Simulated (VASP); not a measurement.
# Zr3B (P6_3/mmc) in VASP: further runs

The runs below take Zr3B through single point, with r2SCAN.

All numbers are computed with VASP 6.6.1; they aren't measurements. Logs are shortened: lines on timing, memory, paths and dates and some standing lists are left out, and cuts for length are marked.

### 1 The crystal as given

It takes space group P6_3/mmc (No. 194, hexagonal). Conventional cell: a = 4.387 Å, b = 4.387 Å, c = 7.665 Å, α = 90.00°, β = 90.00°, γ = 120.00°. Around Zr (site symmetry -6m2) lie 3 B at 2.53 Å and 6 Zr at 2.84 Å. Zr (site symmetry 3m) has 4 B at 2.55 to 2.84 Å and 7 Zr at 2.56 to 2.84 Å as nearest neighbours. B (site symmetry -6m2) is surrounded by 11 Zr at 2.53 to 2.84 Å.

The cell was built by a generator and needn't be a form met in nature.

### 2 Single point, r2SCAN

File POSCAR:

```
Zr3B
1.0
    4.3873585433      0.0000000000      0.0000000000
   -2.1936792716      3.7995639540      0.0000000000
    0.0000000000      0.0000000000      7.6648237083
Zr B
6 2
Direct
    0.0000000000      0.0000000000      0.2500000000
    0.0000000000      0.0000000000      0.7500000000
    0.3333333333      0.6666666667      0.5833000000
    0.6666666667      0.3333333333      0.0833000000
    0.3333333333      0.6666666667      0.9167000000
    0.6666666667      0.3333333333      0.4167000000
    0.3333333333      0.6666666667      0.2500000000
    0.6666666667      0.3333333333      0.7500000000
```

File INCAR.step1:

```
PREC = Accurate
ENCUT = 520
ISMEAR = 0
SIGMA = 0.1
LREAL = F
LASPH = T
NELM = 100
NBANDS = 49
GGA = PE
ALGO = Normal
EDIFF = 1E-4
LWAVE = T
LCHARG = F
```

File INCAR.step2:

```
PREC = Accurate
ENCUT = 520
EDIFF = 1E-7
ISMEAR = 0
SIGMA = 0.1
LREAL = F
LASPH = T
NELM = 100
ALGO = Normal
ISIF = 2
LWAVE = F
LCHARG = F
METAGGA = R2SCAN
LMIXTAU = T
NBANDS = 49
ISTART = 1
```

File KPOINTS:

```
regular mesh
0
Gamma
  6 6 4
```

Potentials or basis: VASP PAW PBE potentials, release 64 (Zr_sv, B).

Run with:

```sh
cat potpaw_PBE.64/Zr_sv/POTCAR potpaw_PBE.64/B/POTCAR > POTCAR
cp INCAR.step1 INCAR
mpirun -np 1 vasp_std > vasp.out
cp INCAR.step2 INCAR
mpirun -np 1 vasp_std > vasp.out
```

OUTCAR:

```text
PREC = Accurate
   ENCUT = 520
   EDIFF = 1E-7
   ISMEAR = 0
   LREAL = F
   LASPH = T
   NELM = 100
   ISIF = 2
   METAGGA = R2SCAN
   ISTART = 1

 ion  position               nearest neighbor table
   1  0.000  0.000  0.250-   7 2.53   7 2.53   7 2.53   4 2.84   6 2.84   6 2.84   4 2.84   6 2.84
                             4 2.84   5 3.60   3 3.60   5 3.60   3 3.60   5 3.60   3 3.60   2 3.83
   2  0.000  0.000  0.750-   8 2.53   8 2.53   8 2.53   3 2.84   5 2.84   3 2.84   5 2.84   3 2.84
                             5 2.84   4 3.60   6 3.60   6 3.60   4 3.60   6 3.60   4 3.60   1 3.83
   3  0.333  0.667  0.583-   7 2.55   5 2.56   6 2.84   6 2.84   6 2.84   2 2.84   8 2.84   8 2.84
                             2 2.84   2 2.84   8 2.84   1 3.60   1 3.60   1 3.60
   4  0.667  0.333  0.083-   8 2.55   6 2.56   5 2.84   5 2.84   5 2.84   1 2.84   7 2.84   7 2.84
                             1 2.84   1 2.84   7 2.84   2 3.60   2 3.60   2 3.60
   5  0.333  0.667  0.917-   7 2.55   3 2.56   4 2.84   4 2.84   4 2.84   2 2.84   8 2.84   8 2.84
                             2 2.84   2 2.84   8 2.84   1 3.60   1 3.60   1 3.60
   6  0.667  0.333  0.417-   8 2.55   4 2.56   3 2.84   3 2.84   3 2.84   1 2.84   7 2.84   7 2.84
                             1 2.84   1 2.84   7 2.84   2 3.60   2 3.60   2 3.60
   7  0.333  0.667  0.250-   1 2.53   1 2.53   1 2.53   5 2.55   3 2.55   4 2.84   6 2.84   4 2.84
                             6 2.84   6 2.84   4 2.84
   8  0.667  0.333  0.750-   2 2.53   2 2.53   2 2.53   6 2.55   4 2.55   5 2.84   3 2.84   5 2.84
                             3 2.84   3 2.84   5 2.84

  LATTYP: Found a hexagonal cell.
 ALAT       =     4.3873585433
 C/A-ratio  =     1.7470246921

  Lattice vectors:

 A1 = (   4.3873585433,   0.0000000000,   0.0000000000)
 A2 = (  -2.1936792716,   3.7995639540,   0.0000000000)
 A3 = (   0.0000000000,   0.0000000000,   7.6648237083)

Analysis of symmetry for initial positions (statically):
=====================================================================
 Subroutine PRICEL returns:
 Original cell was already a primitive cell.

 Routine SETGRP: Setting up the symmetry group for a
 hexagonal supercell.

 Subroutine GETGRP returns: Found 24 space group operations
 (whereof 12 operations were pure point group operations)
 out of a pool of 24 trial point group operations.

The static configuration has the point symmetry D_3d.
 The point group associated with its full space group is D_6h.

Analysis of symmetry for dynamics (positions and initial velocities):
=====================================================================
 Subroutine PRICEL returns:
 Original cell was already a primitive cell.

 Routine SETGRP: Setting up the symmetry group for a
 hexagonal supercell.

 Subroutine GETGRP returns: Found 24 space group operations
 (whereof 12 operations were pure point group operations)
 out of a pool of 24 trial point group operations.

The dynamic configuration has the point symmetry D_3d.
 The point group associated with its full space group is D_6h.

 Subroutine INISYM returns: Found 24 space group operations
 (whereof 12 operations are pure point group operations),
 and found     1 'primitive' translations

----------------------------------------------------------------------------------------

                                     Primitive cell

  volume of cell :     127.7730

  direct lattice vectors                    reciprocal lattice vectors
     4.387358543  0.000000000  0.000000000     0.227927576  0.131594048  0.000000000
    -2.193679272  3.799563954  0.000000000     0.000000000  0.263188095  0.000000000
     0.000000000  0.000000000  7.664823708     0.000000000  0.000000000  0.130466145

  length of vectors
     4.387358543  4.387358543  7.664823708     0.263188095  0.263188095  0.130466145

  position of ions in fractional coordinates (direct lattice)
     0.000000000  0.000000000  0.250000000
     0.000000000  0.000000000  0.750000000
     0.333333333  0.666666667  0.583300000
     0.666666667  0.333333333  0.083300000
     0.333333333  0.666666667  0.916700000
     0.666666667  0.333333333  0.416700000
     0.333333333  0.666666667  0.250000000
     0.666666667  0.333333333  0.750000000

  ion indices of the primitive-cell ions
   primitive index   ion index
                 1           1
                 2           2
                 3           3
                 4           4
                 5           5
                 6           6
                 7           7
                 8           8

----------------------------------------------------------------------------------------

 KPOINTS: regular mesh

Automatic generation of k-mesh.
 Grid dimensions read from file:
 generate k-points for:    6    6    4

 Generating k-lattice:

  Cartesian coordinates                     Fractional coordinates (reciprocal lattice)
     0.037987929  0.021932341  0.000000000     0.166666667 -0.000000000  0.000000000
     0.000000000  0.043864683  0.000000000     0.000000000  0.166666667  0.000000000
     0.000000000  0.000000000  0.032616536     0.000000000  0.000000000  0.250000000

  Length of vectors
     0.043864683  0.043864683  0.032616536

  Shift w.r.t. Gamma in fractional coordinates (k-lattice)
     0.000000000  0.000000000  0.000000000

 Subroutine IBZKPT returns following result:
 ===========================================

 Found     21 irreducible k-points:

 Following reciprocal coordinates:
            Coordinates               Weight
  0.000000  0.000000  0.000000      1.000000
  0.166667  0.000000  0.000000      6.000000
  0.333333  0.000000  0.000000      6.000000
  0.500000  0.000000  0.000000      3.000000
  0.166667  0.166667  0.000000      6.000000
  0.333333  0.166667  0.000000     12.000000
[... 13 lines left out ...]
  0.333333  0.166667  0.500000     12.000000
  0.333333  0.333333  0.500000      2.000000
   k-points           NKPTS =     21   k-points in BZ     NKDIM =     21   number of bands    NBANDS=     49
   number of dos      NEDOS =    301   number of ions     NIONS =      8
   total plane-waves  NPLWV =  77760
   dimension x,y,z NGX =    36 NGY =   36 NGZ =   60
   dimension x,y,z NGXF=    72 NGYF=   72 NGZF=  120
   ions per type =               6   2
   NGX,Y,Z   is equivalent  to a cutoff of  13.64, 13.64, 13.01 a.u.
   NGXF,Y,Z  is equivalent  to a cutoff of  27.28, 27.28, 26.03 a.u.
 SYSTEM =  unknown system
   PREC   = accura    normal or accurate (medium, high low for compatibility)
   ISTART =      1    job   : 0-new  1-cont  2-samecut
   ICHARG =      0    charge: 1-file 2-atom 10-const
   ISPIN  =      1    spin polarized calculation?
   LNONCOLLINEAR =      F non collinear calculations
   LSORBIT =      F    spin-orbit coupling
   LASPH  =      T    aspherical Exc in radial PAW
   ENCUT  =  520.0 eV  38.22 Ry    6.18 a.u.   8.16  8.16 14.25*2*pi/ulx,y,z
   NELM   =    100;   NELMIN=  2; NELMDL=  0     # of ELM steps
   EDIFF  = 0.1E-06   stopping-criterion for ELM
   LREAL  =      F    real-space projection
   EDIFFG = 0.1E-05   stopping-criterion for IOM
   NSW    =      0    number of steps for IOM
   IBRION =     -1    ionic relax: 0-MD 1-quasi-New 2-CG
   NFREE  =      0    steps in history (QN), initial steepest desc. (CG)
   ISIF   =      2    stress and relaxation
   ISYM   =      2    0-nonsym 1-usesym 2-fastsym
   POTIM  = 0.5000    time-step for ionic-motion
   TEBEG  =    0.0;   TEEND  =   0.0 temperature during run
   PSTRESS=    0.0 pullay stress
   NELECT =      78.0000    total number of electrons
   NUPDOWN=      -1.0000    fix difference up-down
   EMIN   =  10.00;   EMAX   =-10.00  energy-range for DOS
   EFERMI =   0.00;   METHOD = LEGACY
   ISMEAR =     0;   SIGMA  =   0.10  broadening in eV -4-tet -1-fermi 0-gaus
   EFERMI_NEDOS =   21; number of points for ismear=-14 and -15
   IALGO  =     38    algorithm
   IMIX   =      4    mixing-type and parameters
     AMIX     =   0.40;   BMIX     =  1.00
     AMIX_MAG =   1.60;   BMIX_MAG =  1.00
  volume/ion in A,a.u.               =      15.97       107.78
  Fermi-wavevector in a.u.,A,eV,Ry     =   1.388758  2.624373 26.240873  1.928650
  Thomas-Fermi vector in A             =   2.512854
   LORBIT       =      0    0 simple, 1 ext, 2 COOP (PROOUT), +10 PAW based schemes
   METAGGA = R2SCAN    functional components
   LHFCALC =     F    Hartree Fock is set to
   AEXX    =    0.0000 exact exchange contribution
   IVDW    =     0    specifies the selected vdW correction
   LEPSILON=     F    determine dielectric tensor
   LRPA    =     F    only Hartree local field effects (RPA)
 non-spin polarized calculation
 Gauss-broadening in eV      SIGMA  =   0.10
  energy-cutoff  :      520.00
  volume of cell :      127.77
 maximum number of plane-waves:      3462
 NGX is ok and might be reduce to    36
   NGX = 17   NGY = 17   NGZ = 29

 number of electron      78.0000001 magnetization

 Free energy of the ion-electron system (eV)
  ---------------------------------------------------
  ext. energy  EPLUGINS =         0.00000000
  ---------------------------------------------------
  free energy    TOTEN  =      -148.94690324 eV

  energy without entropy =     -148.91664816  energy(sigma->0) =     -148.93177570

 E-fermi :  10.6001     XC(G=0): -13.0105

 val. band max:       10.5939848572   @ k =   0.3333   0.0000   0.2500
 cond. band min:      10.6094569713   @ k =   0.5000   0.0000   0.0000
 fundamental gap:      0.0154721141
 Fermi energy:        10.6000829463

 k-point     1 :       0.0000    0.0000    0.0000
  band No.  band energies     occupation
      1     -39.5036      2.00000
      2     -39.2861      2.00000
      3     -39.1020      2.00000
      4     -38.9508      2.00000
      5     -38.8765      2.00000
      6     -38.8011      2.00000
[... 41 lines left out ...]
     48      14.8260      0.00000
     49      14.9688      0.00000
[... 1038 lines left out ...]
     48      13.8808      0.00000
     49      14.1985      0.00000

------------------------ aborting loop because EDIFF is reached ----------------------------------------

  FORCE on cell =-STRESS in cart. coord.  units (eV):
  Direction    XX          YY          ZZ          XY          YZ          ZX
  --------------------------------------------------------------------------------------
  -------------------------------------------------------------------------------------
  Total       13.8057818     13.8057818     15.4570760      0.0000000      0.0000000     -0.0000000
  in kB      173.1141353    173.1141353    193.8201240      0.0000000      0.0000000     -0.0000000
  external PRESSURE =     180.0161315 kB  Pullay stress =       0.0000000 kB

 VOLUME and BASIS-vectors are now :
 -----------------------------------------------------------------------------
  energy-cutoff  :      520.00
  volume of cell :      127.77
      direct lattice vectors                 reciprocal lattice vectors
     4.387358543  0.000000000  0.000000000     0.227927576  0.131594048  0.000000000
    -2.193679272  3.799563954  0.000000000     0.000000000  0.263188095  0.000000000
     0.000000000  0.000000000  7.664823708     0.000000000  0.000000000  0.130466145

 POSITION                                       TOTAL-FORCE (eV/Angst)
 -----------------------------------------------------------------------------------
      0.00000      0.00000      1.91621        -0.000000     -0.000000      0.000000
      0.00000      0.00000      5.74862        -0.000000     -0.000000      0.000000
     -0.00000      2.53304      4.47089        -0.000000      0.000000     -2.028207
      2.19368      1.26652      0.63848         0.000000      0.000000     -2.028207
     -0.00000      2.53304      7.02634        -0.000000     -0.000000      2.028207
      2.19368      1.26652      3.19393         0.000000      0.000000      2.028207
     -0.00000      2.53304      1.91621        -0.000000     -0.000000      0.000000
      2.19368      1.26652      5.74862        -0.000000     -0.000000      0.000000
 -----------------------------------------------------------------------------------
    total drift:                               -0.000000      0.000000     -0.000000

  FREE ENERGIE OF THE ION-ELECTRON SYSTEM (eV)
  ---------------------------------------------------
  free  energy   TOTEN  =      -148.9469032388 eV

  energy  without entropy=     -148.9166481623  energy(sigma->0) =     -148.93177570
```

Run time: 4.5 min. Hardware: 1 thread of Intel Xeon 6975P-C (Granite Rapids), shared host; peak memory 0.35 GiB.

Results:

```yaml
Free_energy: -148.9469 eV
Pressure: 18.0 GPa
Largest_force: 2.028 eV/Å
Band_gap_on_the_k_mesh: none (metal or under the smearing width)
```

Forces in eV/Å, atoms in the order of the input:
```
Zr   0.000  0.000  0.000
Zr   0.000  0.000  0.000
Zr   0.000  0.000 -2.028
Zr   0.000  0.000 -2.028
Zr   0.000  0.000  2.028
Zr   0.000  0.000  2.028
B    0.000  0.000  0.000
B    0.000  0.000  0.000
```

Caveat: so large a pressure means that the cell lies far from this level's equilibrium, or that cutoff or potentials fall short; the potentials were made for another functional, which shifts forces and pressure.

### 3 Single point, r2SCAN

This run uses another cell than the first one, of 17.99 Å³/atom, 1.127 times its volume.

File POSCAR:

```
Zr3B
1.0
    4.5103865758      0.0000000000      0.0000000000
   -2.2551932879      3.9061093556      0.0000000000
    0.0000000000      0.0000000000      8.1700648322
Zr B
6 2
Direct
    0.0000000000      0.0000000000      0.2500000000
    0.0000000000      0.0000000000      0.7500000000
    0.3333333333      0.6666666667      0.5702239607
    0.6666666667      0.3333333333      0.0702239607
    0.3333333333      0.6666666667      0.9297760393
    0.6666666667      0.3333333333      0.4297760393
    0.3333333333      0.6666666667      0.2500000000
    0.6666666667      0.3333333333      0.7500000000
```

File INCAR.step1:

```
PREC = Accurate
ENCUT = 520
ISMEAR = 0
SIGMA = 0.1
LREAL = False
LASPH = True
NELM = 100
NBANDS = 49
GGA = PE
ALGO = Normal
EDIFF = 1E-4
LWAVE = True
LCHARG = False
```

File INCAR.step2:

```
PREC = Accurate
ENCUT = 520
EDIFF = 1E-6
ISMEAR = 0
SIGMA = 0.1
LREAL = False
LASPH = True
NELM = 100
ALGO = Normal
ISIF = 2
LWAVE = False
LCHARG = False
METAGGA = R2SCAN
LMIXTAU = True
NBANDS = 49
ISTART = 1
```

File KPOINTS:

```
Automatic mesh
0
Gamma
  6 6 2
```

Potentials or basis: VASP PAW PBE potentials, release 64 (Zr_sv, B).

Run with:

```sh
cat potpaw_PBE.64/Zr_sv/POTCAR potpaw_PBE.64/B/POTCAR > POTCAR
cp INCAR.step1 INCAR
mpirun -np 1 vasp_std > vasp.out
cp INCAR.step2 INCAR
mpirun -np 1 vasp_std > vasp.out
```

Run time: 2.7 min. Hardware: 1 thread of Intel Xeon 6975P-C (Granite Rapids), shared host; peak memory 0.34 GiB.

It converged, with:

```yaml
Free_energy: -150.1763 eV
Pressure: 0.2 GPa
Largest_force: 0.006 eV/Å
Band_gap_on_the_k_mesh: none (metal or under the smearing width)
```

Forces on the atoms (eV/Å):
```
Zr   0.000  0.000  0.000
Zr   0.000  0.000  0.000
Zr   0.000  0.000 -0.006
Zr   0.000  0.000 -0.006
Zr   0.000  0.000  0.006
Zr   0.000  0.000  0.006
B    0.000  0.000  0.000
B    0.000  0.000  0.000
```

Stress tensor (GPa, compression positive):
```
0.23 0.00 0.00
0.00 0.23 0.00
0.00 0.00 0.04
```

Levels at points of the mesh, in eV from the Fermi level:
```tsv
k point	band 35	band 36	band 37	band 38	band 39	band 40	band 41	band 42	band 43	band 44
(0.00, 0.00, 0.00)	-1.63	-0.89	-0.89	-0.89	-0.82	-0.82	0.63	0.63	1.58	2.63
(0.50, 0.00, 0.00)	-0.74	-0.44	-0.38	-0.30	-0.13	0.23	0.33	0.58	0.95	1.12
(0.00, 0.00, 0.50)	-1.13	-1.13	-1.13	-1.13	-0.15	-0.15	-0.15	-0.15	2.81	2.81
(0.50, 0.00, 0.50)	-1.02	-1.02	-0.54	-0.54	0.11	0.11	0.30	0.30	1.71	1.71
```

Caveat: the k mesh is coarse (spacing up to 0.38 Å⁻¹), so the values aren't converged; the PAW data sets were made with another functional, which shifts forces and pressure a little.

### 4 Single point, r2SCAN

File POSCAR:

```
Zr3B
1.0
    0.0000000000      3.1594029418      3.1594029418
    3.1594029418      0.0000000000      3.1594029418
    3.1594029418      3.1594029418      0.0000000000
Zr B
3 1
Direct
    0.5000000000      0.5000000000      0.5000000000
    0.2500000000      0.2500000000      0.2500000000
    0.7500000000      0.7500000000      0.7500000000
    0.0000000000      0.0000000000      0.0000000000
```

File INCAR.step1:

```
PREC = Accurate
ENCUT = 520
ISMEAR = 0
SIGMA = 0.1
LREAL = F
LASPH = T
NELM = 100
NBANDS = 28
GGA = PE
ALGO = Normal
EDIFF = 1E-4
LWAVE = T
LCHARG = F
```

File INCAR.step2:

```
PREC = Accurate
ENCUT = 520
EDIFF = 1E-7
ISMEAR = 0
SIGMA = 0.1
LREAL = F
LASPH = T
NELM = 100
ALGO = Normal
ISIF = 2
LWAVE = F
LCHARG = F
METAGGA = R2SCAN
LMIXTAU = T
NBANDS = 28
ISTART = 1
```

File KPOINTS:

```
regular mesh
0
Gamma
  6 6 6
```

Run with:

```sh
cat potpaw_PBE.64/Zr_sv/POTCAR potpaw_PBE.64/B/POTCAR > POTCAR
cp INCAR.step1 INCAR
mpirun -np 1 vasp_std > vasp.out
cp INCAR.step2 INCAR
mpirun -np 1 vasp_std > vasp.out
```

Wall time 89 s (1 thread of Intel Xeon Platinum 8559C (Emerald Rapids), shared host); peak memory 0.22 GiB.

It converged, with:

- Free energy: -73.1906 eV
- Pressure: 18.6 GPa
- Band gap on the k mesh: none (metal or under the smearing width)

Levels at points of the mesh, in eV from the Fermi level:
```
           k point  band 16  band 17  band 18  band 19  band 20  band 21  band 22  band 23
(0.00, 0.00, 0.00)    -2.82    -2.82    -2.82     0.41     0.41     0.41     2.34     4.92
(0.50, 0.00, 0.00)    -3.27    -0.85    -0.85    -0.84     0.62     0.62     1.90     1.90
(0.50, 0.50, 0.00)    -1.23    -1.11    -1.11    -0.98    -0.68    -0.68     1.22     3.10
```

Caveat: so large a pressure means that the cell lies far from this level's equilibrium, or that cutoff or potentials fall short; the potentials were made for another functional, which shifts forces and pressure.

### 5 Overview

```tsv
cell	k mesh	mesh quality	gap on the mesh (eV)	pressure (GPa)	largest force (eV/Å)
P6_3/mmc, 15.97 Å³/atom	6 × 6 × 4	not flagged	none	18.0	2.03
P6_3/mmc, 17.99 Å³/atom	6 × 6 × 2	coarse	none	0.2	0.01
Fm-3m, 15.77 Å³/atom	6 × 6 × 6	not flagged	none	18.6	-
```

Alike in all rows: task single point; level r2SCAN; potentials or basis VASP PAW PBE potentials, release 64 (Zr_sv, B); no spin polarisation; cutoff (eV) 520; smearing gaussian 0.1 eV.

Caveats: some runs use coarse meshes; so large a pressure means that the cell lies far from this level's equilibrium, or that cutoff or potentials fall short (some runs); the potentials were made for another functional, which shifts forces and pressure (some runs); the PAW data sets were made with another functional, which shifts forces and pressure a little (some runs).

Total energies depend on the potentials used, so only differences within one code and one set of settings carry meaning.
